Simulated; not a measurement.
## Is this Ga3As2P stable against decomposition?

Computed with an electronic-structure code, DFT PBE, scalar-relativistic, plane waves, PAW. Settings: cutoff 420 eV, Γ-centred meshes spaced at most about 0.3 Å⁻¹ (2π included), Gaussian smearing. No spin polarisation.

The zero of energy is the elements' standard structures at the same level; no fitted shifts are applied. The references include black phosphorus.

Temperature and zero-point effects are left out. The reference forms of As and P are held partly by dispersion forces, which this level lacks.

The competitors are the elements and 5 reference phases of this chemical system (from databases or known types: AsP, Ga2AsP, Ga3As, GaAs, GaP), relaxed at the same level; other known phases may be missing.

The candidate was reached from: P and As ordered on zinc blende sites.

```
Ga P As
1.0
    -2.00161    2.00161    8.50414
     2.00161   -2.00161    8.50414
     2.00161    2.00161   -8.50414
Ga P As
3 1 2
Direct
  0.82928 0.82928 0.00000
  0.50000 0.50000 0.00000
  0.17072 0.17072 0.00000
  0.75000 0.25000 0.50000
  0.41468 0.91468 0.50000
  0.08532 0.58532 0.50000
```

Question: Where does it stand against these competitors?

Answer: Not stable. Its formation energy is -0.371 eV/atom. The lowest competing mixture at this composition is this:

```json
{"phase": "GaAs", "space group": "F-43m (No. 216)", "source": "COD", "share of atoms": "0.6667", "ΔE_f (eV/atom)": "-0.352"}
{"phase": "GaP", "space group": "F-43m (No. 216)", "source": "Materials Project", "share of atoms": "0.3333", "ΔE_f (eV/atom)": "-0.432"}
```

The mixture lies at -0.379 eV/atom, and the candidate lies 8 meV/atom above it (7 meV/atom from unrounded values). The candidate matches no cell in the subsets of the Crystallography Open Database and the Materials Project at hand. Such a margin is small enough for a metastable phase. Whether it is a true minimum wasn't tested by phonons.
